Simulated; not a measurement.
All numbers below come from an electronic-structure code, DFT PBE, scalar-relativistic, plane waves, PAW. Settings: cutoff 420 eV, Γ-centred meshes spaced at most about 0.3 Å⁻¹, and about 0.25 Å⁻¹ or finer for metals (2π included), Gaussian smearing. Collinear spin in cells that started with moments and kept them past the coarse steps, no spin elsewhere.

All energies are static (0 K, no zero-point motion).

Two relaxed structures of TiAl5:

A. (no spin)

```cif
data_structure
_symmetry_space_group_name_H-M 'I4/mmm'
_symmetry_Int_Tables_number 139
_cell_length_a 6.5885
_cell_length_b 6.5885
_cell_length_c 5.4808
_cell_angle_alpha 90.000
_cell_angle_beta 90.000
_cell_angle_gamma 90.000
_cell_volume 237.92
loop_
_atom_site_label
_atom_site_type_symbol
_atom_site_symmetry_multiplicity
_atom_site_Wyckoff_symbol
_atom_site_fract_x
_atom_site_fract_y
_atom_site_fract_z
_atom_site_occupancy
Ti1 Ti 2 b 0.00000 0.00000 0.50000 1
Al1 Al 8 f 0.25000 0.25000 0.25000 1
Al2 Al 2 a 0.00000 0.00000 0.00000 1
```

B. (site moments Ti 1.0 μB)

```cif
data_structure
_symmetry_space_group_name_H-M 'P-62m'
_symmetry_Int_Tables_number 189
_cell_length_a 4.9655
_cell_length_b 4.9655
_cell_length_c 4.6393
_cell_angle_alpha 90.000
_cell_angle_beta 90.000
_cell_angle_gamma 120.000
_cell_volume 99.06
loop_
_atom_site_label
_atom_site_type_symbol
_atom_site_symmetry_multiplicity
_atom_site_Wyckoff_symbol
_atom_site_fract_x
_atom_site_fract_y
_atom_site_fract_z
_atom_site_occupancy
Ti1 Ti 1 a 0.00000 0.00000 0.00000 1
Al1 Al 2 c 0.33333 0.66667 0.00000 1
Al2 Al 3 g 0.00000 0.66971 0.50000 1
```

Question: Which form is favoured at zero pressure, and by what margin per atom?

Answer: A is lower, by 32 meV/atom. A has space group I4/mmm (No. 139), 19.8 Å³/atom and no gap on its mesh; B has Ti and Al ordered on hcp sites, space group P-62m (No. 189), 16.5 Å³/atom and no gap. Counting all near atoms (those within 1.25 times the shortest distance at each site; a plus sign parts nearer from farther groups; a slash parts the counts of unlike sites), A has Ti 10, Al 10/6+4 and B has Ti 12, Al 12. Their magnetic states differ too. The lower one is the more open, so pressure narrows the difference. In A, around Ti lie 10 Al at 2.70–2.74 Å; around Al on a site of symmetry 2/m lie 2 Ti at 2.70 Å, 4 Al at 2.70–2.74 Å and 4 Al at 3.29 Å; around Al on a site of symmetry 4/mmm lie 8 Al at 2.70 Å and 2 Ti at 2.74 Å. In B, Ti has 12 Al at 2.84–2.87 Å; around Al on a site of symmetry -6 lie 9 Al at 2.85–2.87 Å and 3 Ti at 2.87 Å; Al on a site of symmetry m2m is surrounded by 10 Al at 2.84–2.88 Å and 2 Ti at 2.84 Å. Both come from invented guesses.

Another magnetic order may lie lower. Cells relaxed within their symmetry can be saddle points.

Run times: of two of the runs behind this (PBE cell relaxation; inputs of 6 atoms), the shorter took 62 s of wall time and the longer 8.3 min, on one thread of Arm Neoverse V1. Launch command: `dft run input.yaml --threads 1 --pin off --max-ram 2560MiB --backend cpu --events-out ev --progress --plain --runs-dir out`. The hosts were shared, and the program was a development build.
